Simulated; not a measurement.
# CoSi2 (Fm-3m): modes against uniaxial strain along [001]

Aim: how do the optical modes of CoSi2 (Fm-3m) shift and split under this strain?

Method: DFT PBEsol, scalar-relativistic, plane waves, PAW; PAW set soft_1.

The database entry behind the starting cell differs from later determinations by our own check (0.1 to 0.3 % short, probably kX units), so it need not match the best structure at ambient conditions.

## Step 1: Starting point

Symmetry: Fm-3m, No. 225, cubic system. The conventional cell has a = 5.356 Å, b = 5.356 Å, c = 5.356 Å, α = 90.00°, β = 90.00°, γ = 90.00°. Nearest to Si lie 4 Co at 2.32 Å. Nearest to Co lie 8 Si at 2.32 Å. Farther neighbours are not listed.

Coordinates:

```cif
data_structure
_symmetry_space_group_name_H-M 'P 1'
_symmetry_Int_Tables_number 1
_cell_length_a 3.7873
_cell_length_b 3.7873
_cell_length_c 3.7873
_cell_angle_alpha 60.000
_cell_angle_beta 60.000
_cell_angle_gamma 60.000
_cell_volume 38.41
loop_
_atom_site_label
_atom_site_type_symbol
_atom_site_fract_x
_atom_site_fract_y
_atom_site_fract_z
_atom_site_occupancy
Si1 Si 0.25000 0.25000 0.25000 1
Si2 Si 0.75000 0.75000 0.75000 1
Co3 Co 0.00000 0.00000 0.00000 1
```

## Step 2: Relaxation

The cell and atoms are relaxed, since residual forces and stress would shift the frequencies.

input.yaml

```yaml
crystal:
  lattice:
    - [0.0, 2.678, 2.678]
    - [2.678, 0.0, 2.678]
    - [2.678, 2.678, 0.0]
  atoms:
    - { symbol: Si, position: [0.25, 0.25, 0.25] }
    - { symbol: Si, position: [0.75, 0.75, 0.75] }
    - { symbol: Co, position: [0.0, 0.0, 0.0] }
kpoints:
  mp_grid: { grid: [14, 14, 14] }
hamiltonian:
  xc: pbesol
  pseudopotentials: { kind: paw, paw: { folder: soft_1 }, xc_functional: pbe }
scf:
  occupations: { method: gaussian, width: 0.1 }
output:
  forces: true
  stress: true
  eigenvalues: true
relax:
  adjacent_minimum: "off"
  f_tol: 0.005
  max_steps: 80
  cell: { stress_tol: 0.05 }
```

Run with:

```bash
dft run input.yaml --threads 4 --pin off --max-ram 10240MiB --backend cpu --events-out ev --progress --plain --runs-dir out
```

Numbers of over 12 decimals in the logs are rounded to 6 here.

The log of the run:

```text
Engine: dft, x86_64-unknown-linux-gnu
Pseudopotentials: kind: paw
Pseudopotential: Si, paw, valence charge 4, recommended cutoff 420 eV (normal), soft_1/Si.paw
Pseudopotential: Co, paw, valence charge 17, recommended cutoff 420 eV (normal), soft_1/Co.paw
Functional definition: PBEsol
  exchange = pbesol_x
  correlation = pbesol_c
Crystal: 3 atoms, lattice volume = 38.412 Å³
Basis set: ecut = 420 eV, 749 PW (Γ), exchange–correlation on 54×54×54 points (8 copies of the dense FFT grid, shifted against one another)
Bands: 17, of which v1, the nominal top of the filled ones, is band 13 counted from 1 (12 counted from 0)
Symmetry: 48 space group operations
Space group: Fm-3m (ITA 225), of the structure as read, at distance tolerance 3.4e-5 Å
k-points: 104 of 2744
Non-local potential: Si, projectors of the file, l = 0: 2, l = 1: 2, l = 2: 1
Non-local potential: Co, projectors of the file, l = 0: 3, l = 1: 2, l = 2: 3, l = 3: 1
PAW form: soft (Blöchl's): semilocal exchange-correlation on the pseudo side does not see the compensation charge
PAW frozen core: Si, regenerated for the run's functional, and the local potential with it (the file was generated under x = pbe(κ = 0.804, μ = 0.219515), c = pbe(β = 0.066725))
PAW frozen core: Co, regenerated for the run's functional, and the local potential with it (the file was generated under x = pbe(κ = 0.804, μ = 0.219515), c = pbe(β = 0.066725))
PAW one-centre angular grid: Si, 110 points (default); XC on 64 Gauss nodes
PAW one-centre angular grid: Co, 590 points (default); XC on 64 Gauss nodes
Initial density: superposition of atomic densities (chi_scale 0.1, normalization cell, long waves kept (reshape's long-wave potential 0.00 eV rms))
Initial wavefunctions: pseudopotential atomic-orbital guess
Functional: x = pbesol(κ = 0.804, μ = 0.123457), c = pbesol(β = 0.046)
SCF iter   1: F=—  HF=-6338.972903 eV  |F-HF|=—  |Δ(HF+E_count)|=         —  Δρ=1.40e-1  dr2=8.43e0  ethr=3.10e-3  ⟨swp⟩=5.5  Hψ=9161  notcnv=0
preconditioner: auto → Kerker (q_TF=auto, 2.540 Å⁻¹)  [metal: Δε(μ)=0.012 eV  Ē_g=8.735 eV  σ=0.100 eV  W_gap=0.07  n_scr=14 (ndim 8)  ℏωp=24.7 eV  f_vac=0.000  D(μ)=1.20/eV (n_scr^D=14)]
SCF iter   2: F=—  HF=-6338.209462 eV  |F-HF|=—  |Δ(HF+E_count)|=   7.63e-1  Δρ=5.93e-2  dr2=2.11e0  ethr=3.10e-3  ⟨swp⟩=2.5  Hψ=3549  notcnv=0  defer=41
SCF iter   3: F=—  HF=-6337.742307 eV  |F-HF|=—  |Δ(HF+E_count)|=   4.67e-1  Δρ=2.11e-2  dr2=2.40e-1  ethr=3.10e-3  ⟨swp⟩=2.2  Hψ=3052  notcnv=0  defer=41
SCF iter   4: F=—  HF=-6337.713230 eV  |F-HF|=—  |Δ(HF+E_count)|=   2.91e-2  Δρ=9.55e-3  dr2=2.56e-2  ethr=9.60e-4  ⟨swp⟩=2.0  Hψ=3000  notcnv=0  defer=39
SCF iter   5: F=—  HF=-6337.712333 eV  |F-HF|=—  |Δ(HF+E_count)|=   8.97e-4  Δρ=3.26e-3  dr2=5.33e-3  ethr=1.02e-4  ⟨swp⟩=1.1  Hψ=1829  notcnv=0  defer=39
SCF iter   6: F=—  HF=-6337.711629 eV  |F-HF|=—  |Δ(HF+E_count)|=   7.04e-4  Δρ=7.70e-4  dr2=4.06e-4  ethr=2.13e-5  ⟨swp⟩=1.1  Hψ=1766  notcnv=0  defer=39
SCF iter   7: F=—  HF=-6337.711637 eV  |F-HF|=—  |Δ(HF+E_count)|=   8.21e-6  Δρ=1.45e-4  dr2=1.34e-5  ethr=1.62e-6  ⟨swp⟩=2.4  Hψ=2538  notcnv=0  defer=39
SCF iter   8: F=—  HF=-6337.711630 eV  |F-HF|=—  |Δ(HF+E_count)|=   7.42e-6  Δρ=1.57e-5  dr2=1.59e-7  ethr=5.35e-8  ⟨swp⟩=2.1  Hψ=2195  notcnv=0  defer=39
SCF iter   9: F=-6337.711630 eV  HF=-6337.711630 eV  |F-HF|=2.01e-9  |Δ(HF+E_count)|=   3.52e-8  Δρ=2.90e-6  dr2=2.75e-9  ethr=4.00e-10  ⟨swp⟩=6.4  Hψ=8070  notcnv=0
SCF 1 converged in 9 iterations: F = -6337.711630 eV  dr2 = 2.75e-9
  greatest PAW one-centre occupation: 1.000 electrons in one spin orbital (limit 2), on the Co atom at site 2 (counted from 0), in its partial waves of l = 1
relax step   1: F+E_penalty+E_count = -6337.71162969 eV  Δ(F+E_penalty+E_count) = +0.000e0 eV  max|allowed force component| = 2.621e-17 eV/Å  Δτ_max = 0.0000 Å  P = -4.471 GPa  Ω = 38.412 Å³  (9 SCF iters, dr2 threshold 1.00e-7 eV, accepted)
Crystal: 3 atoms, lattice volume = 37.863 Å³
Basis set: ecut = 420 eV, 725 PW (Γ), exchange–correlation on 54×54×54 points (8 copies of the dense FFT grid, shifted against one another)
Initial density: handed on by an earlier stage of this run
Initial wavefunctions: those handed on with the density
iter 1 solved again at ethr=2.96e-6 eV; its pass at ethr=3.10e-3 eV (dr2=7.39e-4 eV) is discarded
SCF iter   1: F=—  HF=-6337.722903 eV  |F-HF|=—  |Δ(HF+E_count)|=         —  Δρ=1.23e-3  dr2=7.91e-4  ethr=2.96e-6  ⟨swp⟩=1.5  Hψ=10266  notcnv=0
preconditioner: auto → Kerker (q_TF=auto, 2.546 Å⁻¹)  [metal: Δε(μ)=0.090 eV  Ē_g=8.269 eV  σ=0.100 eV  W_gap=0.40  n_scr=14 (ndim 8)  ℏωp=24.9 eV  f_vac=0.000  D(μ)=1.03/eV (n_scr^D=8)]
SCF iter   2: F=—  HF=-6337.722818 eV  |F-HF|=—  |Δ(HF+E_count)|=   8.53e-5  Δρ=7.86e-4  dr2=3.69e-4  ethr=2.96e-6  ⟨swp⟩=1.0  Hψ=1768  notcnv=0
SCF iter   3: F=—  HF=-6337.722731 eV  |F-HF|=—  |Δ(HF+E_count)|=   8.69e-5  Δρ=1.96e-4  dr2=2.10e-5  ethr=1.48e-6  ⟨swp⟩=1.8  Hψ=2367  notcnv=0
SCF iter   4: F=—  HF=-6337.722723 eV  |F-HF|=—  |Δ(HF+E_count)|=   7.73e-6  Δρ=1.10e-4  dr2=4.15e-6  ethr=8.40e-8  ⟨swp⟩=2.1  Hψ=2312  notcnv=0
SCF iter   5: F=—  HF=-6337.722724 eV  |F-HF|=—  |Δ(HF+E_count)|=   6.61e-7  Δρ=3.40e-5  dr2=5.54e-7  ethr=1.66e-8  ⟨swp⟩=1.0  Hψ=1768  notcnv=0
SCF iter   6: F=-6337.722724 eV  HF=-6337.722724 eV  |F-HF|=3.94e-10  |Δ(HF+E_count)|=   1.21e-7  Δρ=7.44e-6  dr2=2.59e-8  ethr=1.20e-9  ⟨swp⟩=4.7  Hψ=6836  notcnv=0
SCF 2 converged in 6 iterations: F = -6337.722724 eV  dr2 = 2.59e-8
relax step   2: F+E_penalty+E_count = -6337.72272372 eV  Δ(F+E_penalty+E_count) = -1.109e-2 eV  max|allowed force component| = 1.272e-16 eV/Å  Δτ_max = 0.0000 Å  P = -1.884 GPa  Ω = 37.863 Å³  energy of the carried Pulay correction = +1.581e-4 eV  (6 SCF iters, dr2 threshold 3.00e-7 eV, accepted)
Crystal: 3 atoms, lattice volume = 37.474 Å³
iter 1 solved again at ethr=1.74e-6 eV; its pass at ethr=3.10e-3 eV (dr2=4.34e-4 eV) is discarded
SCF iter   1: F=—  HF=-6337.725147 eV  |F-HF|=—  |Δ(HF+E_count)|=         —  Δρ=8.89e-4  dr2=4.06e-4  ethr=1.74e-6  ⟨swp⟩=2.0  Hψ=10272  notcnv=0
preconditioner: auto → Kerker (q_TF=auto, 2.550 Å⁻¹)  [metal: Δε(μ)=0.092 eV  Ē_g=8.343 eV  σ=0.100 eV  W_gap=0.41  n_scr=14 (ndim 8)  ℏωp=25.0 eV  f_vac=0.000  D(μ)=1.02/eV (n_scr^D=8)]
SCF iter   2: F=—  HF=-6337.725106 eV  |F-HF|=—  |Δ(HF+E_count)|=   4.11e-5  Δρ=5.71e-4  dr2=1.91e-4  ethr=1.62e-6  ⟨swp⟩=1.0  Hψ=1768  notcnv=0
SCF iter   3: F=—  HF=-6337.725046 eV  |F-HF|=—  |Δ(HF+E_count)|=   5.99e-5  Δρ=1.40e-4  dr2=1.06e-5  ethr=7.64e-7  ⟨swp⟩=1.8  Hψ=2372  notcnv=0
SCF iter   4: F=—  HF=-6337.725047 eV  |F-HF|=—  |Δ(HF+E_count)|=   7.85e-7  Δρ=8.16e-5  dr2=2.21e-6  ethr=4.25e-8  ⟨swp⟩=2.1  Hψ=2343  notcnv=0
iter 5 did not close the SCF: its close was put off for the readings that it lacked (scf_convergence_deferred on its scf_iter line)
SCF iter   5: F=-6337.725047 eV  HF=-6337.725047 eV  |F-HF|=1.48e-8  |Δ(HF+E_count)|=   3.35e-7  Δρ=2.40e-5  dr2=2.83e-7  ethr=8.83e-9  ⟨swp⟩=1.0  Hψ=1768  notcnv=0
SCF iter   6: F=-6337.725047 eV  HF=-6337.725047 eV  |F-HF|=3.94e-10  |Δ(HF+E_count)|=   6.44e-8  Δρ=5.56e-6  dr2=1.43e-8  ethr=1.13e-9  ⟨swp⟩=2.4  Hψ=6105  notcnv=0
SCF 3 converged in 6 iterations: F = -6337.725047 eV  dr2 = 1.43e-8
relax step   3: F+E_penalty+E_count = -6337.72504709 eV  Δ(F+E_penalty+E_count) = -2.323e-3 eV  max|allowed force component| = 1.141e-16 eV/Å  Δτ_max = 0.0000 Å  P = +0.085 GPa  Ω = 37.474 Å³  energy of the carried Pulay correction = +2.717e-4 eV  (6 SCF iters, dr2 threshold 3.00e-7 eV, accepted)
[...]
relax step   4: F+E_penalty+E_count = -6337.72504663 eV  Δ(F+E_penalty+E_count) = +4.565e-7 eV  max|allowed force component| = 1.295e-16 eV/Å  Δτ_max = 0.0000 Å  P = +0.000 GPa  Ω = 37.490 Å³  energy of the carried Pulay correction = +2.670e-4 eV  (6 SCF iters, dr2 threshold 1.79e-8 eV, accepted)
Initial wavefunctions: pseudopotential atomic-orbital guess (no wavefunctions were taken with the density)
iter 1 solved again at ethr=8.16e-7 eV; its pass at ethr=3.10e-3 eV (dr2=2.04e-4 eV) is discarded
SCF iter   1: F=—  HF=-6337.724787 eV  |F-HF|=—  |Δ(HF+E_count)|=         —  Δρ=2.68e-5  dr2=3.49e-8  ethr=8.16e-7  ⟨swp⟩=3.1  Hψ=13639  notcnv=0
eigensolver tolerance schedule: the retry pair's looser diagonalisation over-reported the residual by 5844.48 of it (diagonalisation noise at an unbounded share of the residual, at the tolerance the schedule requests for it); recorded, not acted on — ethr = c·dr2/N_el stays at c = 1.0e-1
SCF iter   2: F=—  HF=-6337.724779 eV  |F-HF|=—  |Δ(HF+E_count)|=   8.76e-6  Δρ=2.02e-5  dr2=7.31e-8  ethr=1.40e-10  ⟨swp⟩=2.7  Hψ=3378  notcnv=0
SCF iter   3: F=—  HF=-6337.724779 eV  |F-HF|=—  |Δ(HF+E_count)|=  9.22e-10  Δρ=4.21e-6  dr2=2.09e-9  ethr=1.40e-10  ⟨swp⟩=1.7  Hψ=2137  notcnv=0
SCF iter   4: F=—  HF=-6337.724779 eV  |F-HF|=—  |Δ(HF+E_count)|=  5.68e-10  Δρ=1.05e-6  dr2=1.88e-10  ethr=8.36e-12  ⟨swp⟩=2.1  Hψ=2509  notcnv=0
SCF iter   5: F=—  HF=-6337.724779 eV  |F-HF|=—  |Δ(HF+E_count)|=  1.35e-10  Δρ=4.13e-7  dr2=4.58e-11  ethr=1.00e-12  ⟨swp⟩=1.1  Hψ=1933  notcnv=0
SCF iter   6: F=-6337.724779 eV  HF=-6337.724779 eV  |F-HF|=9.09e-13  |Δ(HF+E_count)|=  9.09e-13  Δρ=9.86e-8  dr2=2.88e-12  ethr=1.00e-12  ⟨swp⟩=5.4  Hψ=6832  notcnv=0
SCF 5 converged in 6 iterations: F = -6337.724779 eV  dr2 = 2.88e-12
relax step   5: F+E_penalty+E_count = -6337.72477855 eV  Δ(F+E_penalty+E_count) = +2.681e-4 eV  max|allowed force component| = 1.203e-16 eV/Å  Δτ_max = 0.0000 Å  P = +0.003 GPa  Ω = 37.490 Å³  stress off target by 2.92e-3 GPa  SCF on the basis re-selected at this cell (its energy is not comparable with the rows above)  (6 SCF iters)
basis re-selected at this cell: Δ(F+E_penalty+E_count) = +2.681e-4 eV, ΔP = +0.003 GPa vs the last step (what re-selecting the basis moved, of the pressure what is left beyond the Pulay correction that the steps carried, after the strain that the cell walked since its last selection, with what the two solves' SCF thresholds leave and, on support functions, any second-order correction that the steps lacked; it is no m [...]
SCF converged after 6 iterations
Free energy (F): -6337.724779 eV
Harris-Foulkes:  -6337.724779 eV  (|F-HF|=9.09e-13)
Internal energy: -6337.719665 eV  (E = F + TS)
E sigma→0 (E₀):  -6337.722222 eV
Entropy (-TS):   -0.005114 eV (-1.705 meV/atom)
Fermi energy:    13.182153 eV
--- Per-component energies (eV) ---
  E_band       = -277.305274
  E_kinetic    = 385.889936
  E_local      = -3883.204817  (includes V_loc(G=0)·N_el)
  E_nonlocal   = 481.162435
  E_hartree    = 1760.951909
  E_xc         = -208.815468
  E_vxc        = -221.187919  (∫ρ·V_xc dr)
  E_paw        = -2536.623723  (= ΣΔE_a)
  E_vpaw       = -561.868615  (= ΣTr[D̂ρ^β])
  E_aug_tail   = 0.000013  (compensation charges beyond the density's cutoff)
  E_ewald      = -2337.331490
  E_core_change = 0.251541  (= ΣΔE_core)
  E_smearing   = -0.005114  (= −TS)
  E_closure    = -0.000000  (closes the sum)
  Σ components = -6337.724779   (vs F -6337.724779, Δ=0.00e0)
--- Forces (eV/Å), atoms counted from 1 ---
  atom   1  Si     0.00000000     0.00000000     0.00000000
  atom   2  Si    -0.00000000    -0.00000000    -0.00000000
  atom   3  Co    -0.00000000     0.00000000     0.00000000
  max |Σ_I F_I| component: 2.78e-17 eV/Å
--- Stress (GPa, compression-positive) ---
        0.002922      -0.000000      -0.000000
        0.000000       0.002922      -0.000000
        0.000000      -0.000000       0.002922
  P = ⅓ Tr σ = 0.0029 GPa (0.029 kbar)
--- Band table (eV; the first three rows and the last of 104) ---
  k-point 0: bands = [... 9 lower, 11.1793, 14.1813, 16.5892, 16.5892, 16.5892, 16.7069, 16.7069, 16.7069]
  k-point 1: bands = [... 9 lower, 11.1544, 14.2287, 15.3834, 15.9914, 15.9914, 17.3394, 17.3394, 17.9927]
  k-point 2: bands = [... 9 lower, 11.0946, 13.6832, 15.0370, 15.3580, 15.3580, 17.7023, 17.7023, 18.4057]
  k-point 103: bands = [... 9 lower, 10.9051, 11.1293, 11.6527, 12.4396, 16.3528, 17.5761, 18.4570, 20.4280]
--- Relaxed structure (4 steps of the walk, 4 accepted, 1 SCFs on fresh bases) ---
  F+E_penalty+E_count = -6337.72477855 eV   max|allowed force component| = 1.203e-16 eV/Å   (the final SCF, on the basis selected at the relaxed cell)
  cell:  # Å, volume = 37.4899 Å³
    - [0, 2.656408, 2.656408]
    - [2.656408, 0, 2.656408]
    - [2.656408, 2.656408, 0]
  atoms:
    - { symbol: Si, position: [0.25, 0.25, 0.25] }
    - { symbol: Si, position: [0.750000, 0.750000, 0.750000] }
    - { symbol: Co, position: [0, 0, 0] }
```

It took 13 s on 4 threads of Intel Xeon at 2.50GHz (Skylake/Cascade Lake), shared host; peak memory 0.42 GiB.

This run has no spin polarisation, although Co can carry a moment.

Relaxation path:

| step | energy less that of the first step (eV) | largest force component (eV/Å) | pressure (GPa) | volume (Å³) |
| --- | --- | --- | --- | --- |
| 1 | 0.0000 | 0.0000 | -4.47 | 38.41 |
| 2 | -0.0111 | 0.0000 | -1.88 | 37.86 |
| 3 | -0.0134 | 0.0000 | 0.08 | 37.47 |
| 4 | -0.0134 | 0.0000 | 0.00 | 37.49 |
| 5* | -0.0131 | 0.0000 | 0.00 | 37.49 |

Relaxation steps marked * repeat the geometry before them on a plane-wave basis chosen anew for their cell, so energy and pressure can jump there.

Forces are held to the 48 operations that the run works with; a distortion that breaks them can't arise in this run.

| conventional cell, symmetrised | before | after | change |
| --- | --- | --- | --- |
| a (Å) | 5.356 | 5.313 | -0.8 % |
| b (Å) | 5.356 | 5.313 | -0.8 % |
| c (Å) | 5.356 | 5.313 | -0.8 % |
| volume (Å³/atom) | 12.80 | 12.50 | -2.4 % |

Final coordinates:

```xyz
3
Lattice="0.0000 2.6564 2.6564 2.6564 0.0000 2.6564 2.6564 2.6564 0.0000" Properties=species:S:1:pos:R:3 pbc="T T T"
Si    1.3282    1.3282    1.3282
Si    3.9846    3.9846    3.9846
Co    0.0000    0.0000    0.0000
```

This step gave:

```
pressure          : 0.002922 GPa
volume per atom   : 12.50 Å³
gap on the k-mesh : 0 eV
```

In this step the volume went from 12.80 to 12.50 Å³/atom.

## Step 3: Tight relaxation

Phonons need small forces and stress, so the relaxation is finished with tight tolerances on 16×16×16 k points.

input.yaml, the sections that differ from step 2:

```yaml
crystal:
  lattice:
    - [0.0, 2.6564082613, 2.6564082613]
    - [2.6564082613, 0.0, 2.6564082613]
    - [2.6564082613, 2.6564082613, 0.0]
  atoms:
    - { symbol: Si, position: [0.25, 0.25, 0.25] }
    - { symbol: Si, position: [0.75, 0.75, 0.75] }
    - { symbol: Co, position: [0.0, 0.0, 0.0] }
kpoints:
  mp_grid: { grid: [16, 16, 16] }
scf:
  occupations: { method: methfessel_paxton, width: 0.2 }
relax:
  adjacent_minimum: "off"
  f_tol: 0.001
  max_steps: 60
  cell: { stress_tol: 0.01 }
# hamiltonian, output: as in step 2
```

The log of the run:

```text
[...]
Crystal: 3 atoms, lattice volume = 37.490 Å³
Basis set: ecut = 420 eV, 725 PW (Γ), exchange–correlation on 54×54×54 points (8 copies of the dense FFT grid, shifted against one another)
Bands: 17, of which v1, the nominal top of the filled ones, is band 13 counted from 1 (12 counted from 0)
Symmetry: 48 space group operations
[...]
k-points: 145 of 4096
[...]
--- Relaxed structure (3 steps of the walk, 3 accepted, 1 SCFs on fresh bases) ---
[...]
cell:  # Å, volume = 37.4843 Å³
    - [0, 2.656275, 2.656275]
    - [2.656275, 0, 2.656275]
    - [2.656275, 2.656275, 0]
  atoms:
    - { symbol: Si, position: [0.250000, 0.250000, 0.250000] }
    - { symbol: Si, position: [0.750000, 0.750000, 0.750000] }
    - { symbol: Co, position: [0, 0, 0] }
[key lines of the parts left out:]
SCF converged after 9 iterations
Free energy (F): -6337.721802 eV
Fermi energy:    13.149055 eV
P = ⅓ Tr σ = 0.0001 GPa (0.001 kbar)
```

Wall time 13 s (4 threads); peak memory 0.44 GiB; 45 s of CPU time.

Little changed from the start: no atom moved by 0.005 Å and no cell edge by 0.1 %.

Numbers from this step:

```
pressure        : 9.39e-5 GPa
volume per atom : 12.49 Å³
```

The forces vanish by symmetry and the pressure is 0.000 GPa, within the tolerances set. The cell now holds 12.49 Å³/atom.

[end of part 1 of 3]

[Logs are printed without paths, hosts, clocks, repeated set-up lines and the standing remarks that a program may print on its own settings, such as how far it seeks lower states.]

[Hosts, paths, dates, database ids (printed as entryN), source tags and the programs' standing remarks are cut or masked in the printed files.]
